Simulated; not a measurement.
## ZrMn₂: from a trial structure to a relaxed crystal

All numbers below come from DFT PBE, scalar-relativistic, plane waves, PAW. Cutoff 420 eV, Γ-centred k mesh, Gaussian smearing, collinear spin, first started from parallel moments.

ZrMn₂ was placed on the rutile structure type (P4_2/mnm, No. 136), with Zr in place of Ti, Mn in place of O, at a guessed volume.

```xyz
6
Lattice="5.1722 0.0000 0.0000 0.0000 5.1722 0.0000 0.0000 0.0000 3.3314" Properties=species:S:1:pos:R:3 pbc="T T T"
Zr    0.0000    0.0000    0.0000
Zr    2.5861    2.5861    1.6657
Mn    1.5827    1.5827    0.0000
Mn    1.0034    4.1688    1.6657
Mn    3.5895    3.5895    0.0000
Mn    4.1688    1.0034    1.6657
```

Cell and atoms relax at zero pressure; the relaxation can't lower the symmetry of the start. After a coarse first stage the cell is made exact in the group found at 0.06 Å.

The zero of energy is the elements' standard structures at the same level; no fitted shifts are applied.

Task: What does it relax into?

Result: It keeps P4_2/mnm (No. 136), but not the shape of the type it started on. Conventional cell: a = 4.897 Å, c = 5.048 Å. Around Zr lie 2 Mn at 2.32 Å and 4 Mn at 2.77 Å; around Mn lie 1 Mn at 2.28 Å, 1 Zr at 2.32 Å and 2 Zr at 2.77 Å.

Space group P4_2/mnm (No. 136). a = 4.897 Å, b = 4.897 Å, c = 5.048 Å, α = 90.00°, β = 90.00°, γ = 90.00°
```csv
atom,site,symmetry,x,y,z
Zr,2a,m.mm,0.0000,0.0000,0.0000
Mn,4f,m.2m,0.3353,0.3353,0.0000
```

Task: What are its volume, energy, gap and moment?

Result: The volume per atom is 20.17 Å³. The density is 5.52 g/cm³, the energy over the elements is 1.24 eV/atom and the gap on the 8×8×8 mesh is 0 eV (a metal). The net moment per atom is 1.72 μB and the largest site moment is 2.71 μB.

The final run used a 8×8×8 mesh on its 6-atom cell and 0.10 eV smearing. For metals, differences of a few meV/atom aren't resolved. A structure relaxed within its symmetry needn't be a true minimum. The steps took about 9 core-minutes in all.